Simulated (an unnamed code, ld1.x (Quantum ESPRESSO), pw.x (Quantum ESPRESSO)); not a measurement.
# From atom to crystal: ultrasoft potential for rhodium

```json
{
 "Element": "Rh (Z = 45)",
 "Generator": "ld1.x (Quantum ESPRESSO) 7.5",
 "Type": "ultrasoft",
 "Functional": "PBE",
 "Relativity": "scalar-relativistic",
 "Frozen core": "[Ar] 3d10 4s2",
 "Valence charge": "15",
 "Reference configuration": "4p6 4d8 5s0.75 5p0 (charge +0.25)",
 "Partial waves": "5s (bound): rcut 2.40, rcutus 2.55 bohr; 5s channel at 2.65 Ry: rcut 2.40, rcutus 2.55 bohr; 4p (bound): rcut 1.55, rcutus 1.95 bohr; 5p (bound, empty): rcut 1.55, rcutus 1.95 bohr; 4d (bound): rcut 1.30, rcutus 1.60 bohr; 4d channel at 1.5 Ry: rcut 1.30, rcutus 1.60 bohr",
 "Local potential": "all-electron potential smoothed inside 2.35 bohr (lloc = -1)",
 "Core correction": "none",
 "Augmentation charge": "PSQ, inside the norm-conserving radii"
}
```

Atomic tests: cutoffs needed: 40 Ry and 70 Ry (the cutoffs (Ry, on a coarse ladder) from which the occupation-weighted sum of valence levels, in a spherical-Bessel basis at the reference potential, stays within 10 and 1 mRy of its value at 400 Ry); ghost test: no extra level below or beside the all-electron valence levels (s, p, d, f tested) (spherical-Bessel basis up to 400 Ry, 20 bohr box); configuration tests: test run stopped at test 3 of 7 (negative rho).

Crystal test: fcc Rh in pw.x 7.5, no spin, 15³ k-points, Fermi–Dirac smearing 0.01 Ry, cutoffs 85/680 Ry. The reference is all-electron LAPW (unnamed code) with the same functional, mesh and smearing; V0 and B0 come from Birch–Murnaghan fits to the pressures at five volumes. Errors are pseudo minus all-electron; Δ is the rms difference of the E(V) curves that follow from these fits, minima aligned, over ±6 % about the mean V0. Mesh and smearing are coarse, so the numbers serve the comparison and aren't converged zero-temperature values; the lattice is a test structure that the element need not adopt.

All-electron: a0 = 3.834 Å (V0 = 14.09 Å³/atom), B0 = 252.3 GPa.

Q: How far does the potential miss the all-electron equation of state?

A: mean pressure error (GPa): +3.05; a0 (Å): 3.849; a0 error (%): +0.39; B0 error (%): +0.3; Δ (meV/atom): 9.2. Atomic configuration tests: test run stopped at test 3 of 7 (negative rho).

```json
{"V (Å³/atom)": "13.416", "P all-electron (GPa)": "13.98", "P pseudo (GPa)": "17.94"}
{"V (Å³/atom)": "13.769", "P all-electron (GPa)": "6.11", "P pseudo (GPa)": "9.55"}
{"V (Å³/atom)": "14.122", "P all-electron (GPa)": "-0.63", "P pseudo (GPa)": "2.36"}
{"V (Å³/atom)": "14.475", "P all-electron (GPa)": "-6.40", "P pseudo (GPa)": "-3.81"}
{"V (Å³/atom)": "14.828", "P all-electron (GPa)": "-11.32", "P pseudo (GPa)": "-9.04"}
```

Q: At the middle volume, how do free energy and pressure move when the wave cutoff is lowered (ecutrho held at 680 Ry)?

A:

| cutoff (Ry) | shift of F (meV/atom) | shift of P (GPa) |
| --- | --- | --- |
| 38 | +224.2 | -17.67 |
| 51 | +66.3 | -1.19 |
| 68 | +8.0 | -0.62 |

The run at the middle volume (120 k-points, 9 iterations) took about 28 s on one core of a shared host (Neoverse-V1, 32 threads, 247 GiB, load 11).
